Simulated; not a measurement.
Method: DFT PBE, scalar-relativistic, plane waves, PAW. All cells share a 420 eV cutoff and Γ-centred k meshes spaced at most about 0.3 Å⁻¹ (about 0.25 or finer for metals, 2π included). No spin polarisation in the final relaxations.

Temperature and zero-point effects are left out.

Compare these two cells of AlV₂N₃, each relaxed at this level.

A.

Space group P6_3/mmc (No. 194). a = 3.321 Å, b = 3.321 Å, c = 12.794 Å, α = 90.00°, β = 90.00°, γ = 120.00°
```tsv
atom	site	symmetry	x	y	z
Al	2c	-6m2	0.3333	0.6667	0.2500
V	4f	3m.	0.3333	0.6667	0.9287
N	4f	3m.	0.3333	0.6667	0.0871
N	2d	-6m2	0.3333	0.6667	0.7500
```

B.

Space group P-62m (No. 189). a = 4.806 Å, b = 4.806 Å, c = 2.634 Å, α = 90.00°, β = 90.00°, γ = 120.00°
```tsv
atom	site	symmetry	x	y	z
Al	1a	-62m	0.0000	0.0000	0.0000
V	2c	-6..	0.6667	0.3333	0.0000
N	3g	m2m	0.3368	0.3368	0.5000
```

Question: Which is lower in energy, and by how much?

Answer: A is lower, by 227 meV/atom. A has space group P6_3/mmc (No. 194), 10.2 Å³/atom and no gap on its mesh; B has Al and V ordered on tungsten carbide sites, space group P-62m (No. 189), 8.8 Å³/atom and no gap. Counting N atoms around Al and V (those within 1.25 times the shortest such distance or 1.15 times the sum of covalent radii; a plus sign parts nearer from farther groups), A has Al 5, V 4+1 and B has Al 6, V 6. The lower one is the more open, so pressure narrows the difference. Both come from invented guesses.

Trial moments died out on the coarse mesh in P6_3/mmc and P-62m; another magnetic start might hold. With atoms moved at random, P-62m came back. Other cells relaxed within their symmetry can be saddle points.

Wall time of the runs with 6 to 12 atoms in the input, where recorded: PBE single point (2 runs), 10 to 14 s each; PBE cell relaxation (2 runs), 74 to 80 s each. They ran on one thread of Intel Xeon 6975P-C (Granite Rapids). Launch command: `dft run input.yaml --threads 1 --pin off --max-ram 2560MiB --backend cpu --events-out ev --progress --plain --runs-dir out`. The times give a sense of scale, and aren't a controlled comparison. The hosts were shared, and the program was a development build.
